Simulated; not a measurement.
**What DFT gives for CuBiSeCl₂**

```yaml
crystal:
  lattice:
    - [3.97211, 0.00000, 0.00000]
    - [1.98606, -6.39801, 0.00000]
    - [0.00000, 0.00000, -8.60374]
  atoms:
    - { symbol: Bi, position: [0.29970, 0.40060, 0.75000] }
    - { symbol: Bi, position: [0.70030, 0.59940, 0.25000] }
    - { symbol: Cl, position: [0.35239, 0.29522, 0.43825] }
    - { symbol: Cl, position: [0.64761, 0.70478, 0.93825] }
    - { symbol: Cl, position: [0.64761, 0.70478, 0.56175] }
    - { symbol: Cl, position: [0.35239, 0.29522, 0.06175] }
    - { symbol: Cu, position: [0.00000, 0.00000, 0.50000] }
    - { symbol: Cu, position: [0.00000, 0.00000, 0.00000] }
    - { symbol: Se, position: [0.93727, 0.12546, 0.75000] }
    - { symbol: Se, position: [0.06273, 0.87454, 0.25000] }
```

Method: PBE, no spin polarisation; PAW, plane waves to 420 eV, 7×7×3 Γ-centred mesh, fermi-dirac occupations (width 0.1 eV), atoms fixed.

(1) What do density and ELF say about some of the short contacts?

(2) What does the stress say?

(3) Where is the largest force?

(4) Which element gives electrons and which takes them?

(5) Metal or insulator? Give the gap.

Origin: a known structure type with other elements, at an estimated volume, so it need not be a known compound. Caveats: no spin-orbit coupling, which can shift this gap by tenths of an eV; atoms or cell far from equilibrium.

## Answers

(1) Cu–Se at 2.30 Å: least valence density 0.55 e/Å³ and ELF 0.27 there. Bi–Se at 2.65 Å: least valence density 0.47 e/Å³ and ELF 0.53 there. Bi–Cl at 2.77 Å: least valence density 0.30 e/Å³ and ELF 0.28 there. These are pseudo-fields; inside the PAW spheres they differ from the all-electron ones.

(2) The pressure is 7.1 GPa (compression positive), so with the atoms held at these fractions the cell would first expand; the forces are large, so a full relaxation may end otherwise. The principal stresses 6.2, 7.4, 7.8 GPa differ, so its shape would change too.

(3) The largest is on Bi1 (and as large on other atoms): 1.73 eV/Å, components (0.00, -1.73, 0.00). It makes 132° with the line to a nearest neighbour, Se9 at 2.65 Å.

(4) Bader charges in e: Cu +0.50, Bi +1.34, Se -0.57, Cl -0.63. In the mean Bi gives up most and Cl takes most.

(5) The gap is 0.71 eV, indirect (the least direct gap found is 0.71 eV). A semilocal functional usually gives too small a gap.

Run time: the run behind this (10 atoms in its input) took 1.7 min on one thread (processor not recorded). The program was a development build.
